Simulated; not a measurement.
**RbH3: from a trial structure to a relaxed crystal**

All numbers below come from an electronic-structure code, DFT PBE, scalar-relativistic, plane waves, PAW. Cutoff 420 eV, Γ-centred k mesh, Gaussian smearing, no spin polarisation in the final step.

RbH3 was placed on the A15 structure type (Pm-3n, No. 223), with Rb in place of Si, H in place of Cr, at a guessed volume.

```xyz
8
Lattice="4.9706 0.0000 0.0000 0.0000 4.9706 0.0000 0.0000 0.0000 4.9706" Properties=species:S:1:pos:R:3 pbc="T T T"
Rb    0.0000    0.0000    0.0000
Rb    2.4853    2.4853    2.4853
H     0.0000    2.4853    1.2427
H     0.0000    2.4853    3.7280
H     1.2427    0.0000    2.4853
H     3.7280    0.0000    2.4853
H     2.4853    3.7280    0.0000
H     2.4853    1.2427    0.0000
```

Cell and atoms relax at zero pressure; the relaxation can't lower the symmetry of the start.

The zero of energy is the elements' standard structures at the same level (H₂ as a molecule); no fitted shifts are applied.

**Question.** What does it relax into?

**Answer.** It keeps Pm-3n (No. 223). The result has the A15 structure. Conventional cell: a = 5.052 Å. Rb is coordinated by 12 H at 2.82 Å; H has 2 H at 2.53 Å, 4 Rb at 2.82 Å and 8 H at 3.09 Å.

Space group Pm-3n (No. 223). a = 5.052 Å, b = 5.052 Å, c = 5.052 Å, α = 90.00°, β = 90.00°, γ = 90.00°
| atom | site | symmetry | x | y | z |
| --- | --- | --- | --- | --- | --- |
| Rb | 2a | m-3. | 0.0000 | 0.0000 | 0.0000 |
| H | 6c | -4m.2 | 0.0000 | 0.5000 | 0.2500 |

**Question.** What are its volume, energy, density and gap?

**Answer.** The volume per atom is 16.11 Å³. The density is 2.28 g/cm³. The energy over the elements is 1.04 eV/atom and the gap on the 8×8×8 mesh is 0 eV (a metal).

The final run used a 8×8×8 mesh on its 8-atom cell and 0.10 eV smearing. For metals, differences of a few meV/atom aren't resolved. Symmetry constrained the relaxation, so the result can be a saddle point.

Cost: 2 runs of about 0.52 core-minutes in all, on Intel Xeon Platinum 8259CL (Skylake/Cascade Lake) (shared hosts).